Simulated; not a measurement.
## Notes on NaBF₄

```
Na B F
1.0
     3.44445    3.18536    0.01529
     3.43677   -3.17697   -0.00674
    -0.00849   -0.02390   -6.76334
Na B F
2 2 8
Direct
  0.65564 0.35115 0.75482
  0.32202 0.64956 0.25058
  0.17848 0.84680 0.75584
  0.83034 0.17244 0.25134
  0.26122 0.71388 0.91436
  0.72828 0.27109 0.43371
  0.72094 0.29284 0.08531
  0.30337 0.70855 0.57325
  0.19385 0.09756 0.76160
  0.78500 0.84066 0.26374
  0.14636 0.16824 0.26300
  0.87728 0.78467 0.74403
```

Single point with r2SCAN, no spin polarisation. Cutoff 500 eV, PAW datasets, 4×4×3 (shifted by 0.5, 0.5, 0 steps) k mesh, fermi-dirac filling (width 0.1 eV).

Q: Is there a gap, and of what kind?

A: The gap on the k mesh is 8.34 eV; the mesh may miss the band edges, so the true gap of this level can be smaller.

Q: Where is the largest force?

A: The largest is on F9: 12.05 eV/Å, components (9.66, -7.20, 0.25). It makes 176° with the line to a nearest neighbour, B3 at 1.18 Å, pointing away from it.

Q: What is the formation energy?

A: -3.00 eV an atom against the elements' usual phases (free molecules for gases, crystals otherwise, with no correction for O₂ or N₂), so it is bound against them; other compounds may still compete. Relaxing would lower it.

Q: What does the stress say?

A: The pressure is 4.0 GPa (compression positive), so with the atoms held at these fractions the cell would first expand; the forces are large, so a full relaxation may end otherwise. The principal stresses -3.7, 3.2, 12.4 GPa differ, so its shape would change too.

Q: Which orbitals make up the band edges?

A: Within 0.7 eV of the edges, the states project mainly on F p (99 %) below the gap and on Na s (71 %) and F s (15 %) above it.

Origin: a known structure type with other elements, at an estimated volume, so it need not be a known compound. Caveats: an odd or shifted mesh can miss the band edges, so this level's true gap may be smaller; atoms or cell far from equilibrium.

Time and hardware: the run behind this (12 atoms in its input) took 58 s (wall time) on one thread (processor not recorded). The program was a development build.
